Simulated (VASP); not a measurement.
**Input and output of a VASP PBEsol single-point calculation on InGaP2 (distorted ordered alloy on zincblende lattice)**

INCAR

```
NELM = 120
LREAL = .FALSE.
PREC = Accurate
ISIF = 2
ISMEAR = -1
NBANDS = 26
NSW = 0
ENCUT = 520
SIGMA = 0.02
EDIFF = 1E-7
IBRION = -1
LCHARG = .FALSE.
GGA = PS
LWAVE = .FALSE.
LASPH = .TRUE.
```

KPOINTS

```
KPOINTS created by Atomic Simulation Environment
0
Gamma
6 6 6
0 0 0
```

POSCAR

```
Ga In P
 1.0000000000000000
     2.0682999999999998    1.2214000000000000    6.5240999999999998
    -1.9357000000000000    1.2097000000000000    6.4856999999999996
     0.0562000000000000   -2.2896000000000001    6.4800000000000004
 Ga  In  P
   1   1   2
Cartesian
  1.9338198999999996 -0.9706946599999999 13.0887079800000006
  0.0964622100000000  0.1273929700000000  9.8382085499999992
  0.2482394999999999  0.2611444800000000  7.5463389599999999
  0.2503896399999999  0.2474634600000000 17.3813475599999983
```

VASP ran with the recommended PBE PAW datasets (36 valence electrons in the cell).

Command

```
mpirun -np 1 vasp_std
```

OSZICAR

```
N       E                     dE             d eps       ncg     rms          rms(c)
DAV:   1     0.273593233972E+03    0.27359E+03   -0.16656E+04  5862   0.185E+03
DAV:   2     0.129676962353E+02   -0.26063E+03   -0.25148E+03  6108   0.414E+02
DAV:   3    -0.175843115548E+02   -0.30552E+02   -0.30152E+02  7254   0.135E+02
DAV:   4    -0.187288059246E+02   -0.11445E+01   -0.11410E+01  7226   0.268E+01
DAV:   5    -0.187708720256E+02   -0.42066E-01   -0.42041E-01  8556   0.493E+00    0.793E+00
DAV:   6    -0.180043854975E+02    0.76649E+00   -0.12970E+00  8238   0.181E+01    0.452E+00
DAV:   7    -0.179325188685E+02    0.71867E-01   -0.59799E-01  9066   0.543E+00    0.148E+00
DAV:   8    -0.179256812132E+02    0.68377E-02   -0.88441E-02  7742   0.348E+00    0.723E-01
DAV:   9    -0.179250975949E+02    0.58362E-03   -0.72365E-03  8336   0.134E+00    0.306E-01
DAV:  10    -0.179253437771E+02   -0.24618E-03   -0.11027E-03  8580   0.260E-01    0.186E-01
DAV:  11    -0.179253818697E+02   -0.38093E-04   -0.38805E-04  7372   0.253E-01    0.113E-01
DAV:  12    -0.179253747690E+02    0.71007E-05   -0.43175E-05  6852   0.537E-02    0.222E-02
DAV:  13    -0.179253752926E+02   -0.52358E-06   -0.51804E-06  8330   0.129E-02    0.146E-02
DAV:  14    -0.179253759685E+02   -0.67587E-06   -0.43549E-07  5490   0.555E-03    0.922E-03
DAV:  15    -0.179253760539E+02   -0.85402E-07   -0.64608E-07  5838   0.575E-03
   1 F= -.17925376E+02 E0= -.17925376E+02  d E =-.338157E-07
```

From OUTCAR

```
k-points           NKPTS =    112   k-points in BZ     NKDIM =    112   number of bands    NBANDS=     26

   NELECT =      36.0000    total number of electrons

   dimension x,y,z NGX =    54 NGY =   54 NGZ =   54
   dimension x,y,z NGXF=   108 NGYF=  108 NGZF=  108

  energy-cutoff  :      520.00
  volume of cell :       91.16
      direct lattice vectors                 reciprocal lattice vectors
     2.068300000  1.221400000  6.524100000     0.248877420  0.141590053  0.047870012
    -1.935700000  1.209700000  6.485700000    -0.250673498  0.142995192  0.052699019
     0.056200000 -2.289600000  6.480000000     0.000322829 -0.285674627  0.053379820

 k-points in reciprocal lattice and weights: KPOINTS created by Atomic Simulation Env
   0.00000000  0.00000000  0.00000000       0.005
   0.16666667 -0.00000000  0.00000000       0.009
   0.33333333  0.00000000  0.00000000       0.009
   0.50000000  0.00000000  0.00000000       0.005
  -0.00000000  0.16666667  0.00000000       0.009
   0.16666667  0.16666667  0.00000000       0.009
   0.33333333  0.16666667  0.00000000       0.009
   0.50000000  0.16666667 -0.00000000       0.009
   ...

 E-fermi :   5.4722

 k-point     1 :       0.0000    0.0000    0.0000
  band No.  band energies     occupation
      1     -10.0573      2.00000
      2     -10.0210      2.00000
      3      -9.9069      2.00000
      4      -9.8781      2.00000
      5      -9.8712      2.00000
      6      -9.7150      2.00000
      7      -9.5037      2.00000
      8      -9.4360      2.00000
      9      -9.3509      2.00000
     10      -9.3419      2.00000
     11      -7.1693      2.00000
     12      -5.0910      2.00000
     13      -2.0710      2.00000
     14       3.1271      2.00000
     15       4.0767      2.00000
     16       4.2726      2.00000
     17       4.8920      2.00000
     18       5.2341      1.99999
     19       5.7891      0.00000
     20       6.6187      0.00000
     21       8.2864      0.00000
     22       8.5898      0.00000
     23       9.2408      0.00000
     24       9.5144      0.00000
     25      10.5682      0.00000
     26      12.3992      0.00000

 k-point     2 :       0.1667   -0.0000    0.0000
  band No.  band energies     occupation
      1     -10.0609      2.00000
      2     -10.0213      2.00000
      3      -9.9000      2.00000
      4      -9.8806      2.00000
      5      -9.8713      2.00000
      6      -9.6998      2.00000
      7      -9.5321      2.00000
      8      -9.4195      2.00000
      9      -9.3582      2.00000
     10      -9.3395      2.00000
     11      -6.8797      2.00000
     12      -4.8993      2.00000
     13      -1.9218      2.00000
     14       1.8921      2.00000
     15       2.8085      2.00000
     16       3.8449      2.00000
     17       3.9077      2.00000
     18       4.5977      2.00000
     19       7.2991      0.00000
     20       7.8217      0.00000
     21       8.2084      0.00000
     22       9.1248      0.00000
     23       9.8148      0.00000
     24      10.0011      0.00000
     25      10.2034      0.00000
     26      12.4633      0.00000

 k-point     3 :       0.3333    0.0000    0.0000
  band No.  band energies     occupation
      1     -10.0714      2.00000
      2     -10.0194      2.00000
      3      -9.8887      2.00000
      4      -9.8849      2.00000
      5      -9.8689      2.00000
      6      -9.6762      2.00000
      7      -9.5782      2.00000
      8      -9.3995      2.00000
      9      -9.3738      2.00000
     10      -9.3195      2.00000
     11      -6.0827      2.00000
     12      -4.5647      2.00000
     13      -1.7496      2.00000
     14       0.5960      2.00000
     15       0.9031      2.00000
     16       2.6867      2.00000
     17       3.3755      2.00000
     18       3.7302      2.00000
     19       7.7796      0.00000
     20       8.0112      0.00000
     21       8.6352      0.00000
     22       9.9867      0.00000
     23      10.4445      0.00000
     24      10.6816      0.00000
     25      11.2230      0.00000
     26      11.7843      0.00000

 k-point     4 :       0.5000    0.0000    0.0000
  band No.  band energies     occupation
      1     -10.0775      2.00000
      2     -10.0181      2.00000
      3      -9.8883      2.00000
      4      -9.8840      2.00000
      5      -9.8653      2.00000
      6      -9.6718      2.00000
      7      -9.5923      2.00000
      8      -9.3963      2.00000
      9      -9.3813      2.00000
     10      -9.3025      2.00000
     11      -5.2340      2.00000
     12      -4.8075      2.00000
     13      -1.5240      2.00000
     14      -0.6433      2.00000
     15       1.2513      2.00000
     16       1.5938      2.00000
     17       3.2064      2.00000
     18       3.3466      2.00000
     19       7.6778      0.00000
     20       7.9678      0.00000
     21       9.0571      0.00000
     22       9.4995      0.00000
     23      10.7133      0.00000
     24      10.9284      0.00000
     25      11.2927      0.00000
     26      11.4323      0.00000

 k-point     5 :      -0.0000    0.1667    0.0000
  band No.  band energies     occupation
      1     -10.0588      2.00000
      2     -10.0205      2.00000
      3      -9.9068      2.00000
      4      -9.8789      2.00000
      5      -9.8714      2.00000
      6      -9.7009      2.00000
      7      -9.5176      2.00000
      8      -9.4404      2.00000
      9      -9.3512      2.00000
     10      -9.3437      2.00000
     11      -6.8855      2.00000
     12      -4.9604      2.00000
     13      -1.8189      2.00000
     14       2.4195      2.00000
     15       2.9686      2.00000
     16       3.5350      2.00000
     17       3.8026      2.00000
     18       4.3994      2.00000
     19       6.7550      0.00000
     20       7.5859      0.00000
     21       8.4281      0.00000
     22       9.0997      0.00000
     23       9.3269      0.00000
     24      10.0405      0.00000
     25      11.0137      0.00000
     26      12.4211      0.00000

 k-point     6 :       0.1667    0.1667    0.0000
  band No.  band energies     occupation
      1     -10.0577      2.00000
      2     -10.0216      2.00000
      3      -9.9077      2.00000
      4      -9.8768      2.00000
      5      -9.8745      2.00000
      6      -9.6991      2.00000
      7      -9.5143      2.00000
      8      -9.4429      2.00000
      9      -9.3560      2.00000
     10      -9.3380      2.00000
     11      -6.8715      2.00000
     12      -5.0093      2.00000
     13      -1.8064      2.00000
     14       2.4076      2.00000
     15       2.7886      2.00000
     16       3.4719      2.00000
     17       3.8296      2.00000
     18       4.9037      2.00000
     19       6.6919      0.00000
     20       7.4178      0.00000
     21       8.5263      0.00000
     22       8.9445      0.00000
     23       9.4640      0.00000
     24       9.9590      0.00000
     25      11.2342      0.00000
     26      11.8055      0.00000

 k-point     7 :       0.3333    0.1667    0.0000
  band No.  band energies     occupation
      1     -10.0653      2.00000
      2     -10.0222      2.00000
      3      -9.8979      2.00000
      4      -9.8810      2.00000
      5      -9.8732      2.00000
      6      -9.6760      2.00000
      7      -9.5580      2.00000
      8      -9.4194      2.00000
      9      -9.3633      2.00000
     10      -9.3301      2.00000
     11      -6.3263      2.00000
     12      -4.7352      2.00000
     13      -1.7045      2.00000
     14       1.0993      2.00000
     15       1.5434      2.00000
     16       2.7661      2.00000
     17       3.1451      2.00000
     18       4.2029      2.00000
     19       7.5499      0.00000
     20       8.0995      0.00000
     21       8.7620      0.00000
     22       9.1583      0.00000
     23      10.2336      0.00000
     24      10.4508      0.00000
     25      10.8633      0.00000
     26      12.4426      0.00000

 k-point     8 :       0.5000    0.1667   -0.0000
  band No.  band energies     occupation
      1     -10.0740      2.00000
      2     -10.0202      2.00000
      3      -9.8910      2.00000
      4      -9.8840      2.00000
      5      -9.8699      2.00000
      6      -9.6585      2.00000
      7      -9.5895      2.00000
      8      -9.4113      2.00000
      9      -9.3667      2.00000
     10      -9.3179      2.00000
     11      -5.4383      2.00000
     12      -4.6275      2.00000
     13      -1.6672      2.00000
     14      -0.1628      2.00000
     15       1.1965      2.00000
     16       1.6914      2.00000
     17       2.8427      2.00000
     18       3.1035      2.00000
     19       7.9831      0.00000
     20       8.5788      0.00000
     21       8.8740      0.00000
     22       9.4156      0.00000
     23      10.0342      0.00000
     24      10.8370      0.00000
     25      11.7875      0.00000
     26      12.6206      0.00000

 ...

  Total        1.5530374     -1.2453869      6.5600932      1.7130281     -1.9280151     -2.7165798
  in kB       27.2942976    -21.8874061    115.2922258     30.1061004    -33.8844508    -47.7433051
  external PRESSURE =      40.2330391 kB  Pullay stress =       0.0000000 kB

 POSITION                                       TOTAL-FORCE (eV/Angst)
 -----------------------------------------------------------------------------------
      1.93382     -0.97069     13.08871         2.400625      1.326447      1.032560
      0.09646      0.12739      9.83821         0.693867      0.525420      2.341904
      0.24824      0.26114      7.54634        -2.383930     -1.282809     -2.249688
      0.25039      0.24746     17.38135        -0.710562     -0.569058     -1.124776
 -----------------------------------------------------------------------------------
    total drift:                               -0.000108      0.000087     -0.000092

  FREE ENERGIE OF THE ION-ELECTRON SYSTEM (eV)
  ---------------------------------------------------
  free  energy   TOTEN  =       -17.9253760539 eV

  energy  without entropy=      -17.9253760200  energy(sigma->0) =      -17.92537604
```

```
gap between bands v and c on the k mesh : 0.48 eV
least direct gap on the k mesh          : 0.56 eV
pressure                                : 4.0 GPa
largest force                           : 3.52 eV/Å
```

Band v is the last that the valence electrons fill when counted band by band, and c is the next.

The run took about 6.3 min on one core of a shared host (Intel Xeon 6975P-C) and held 0.55 GiB at most.
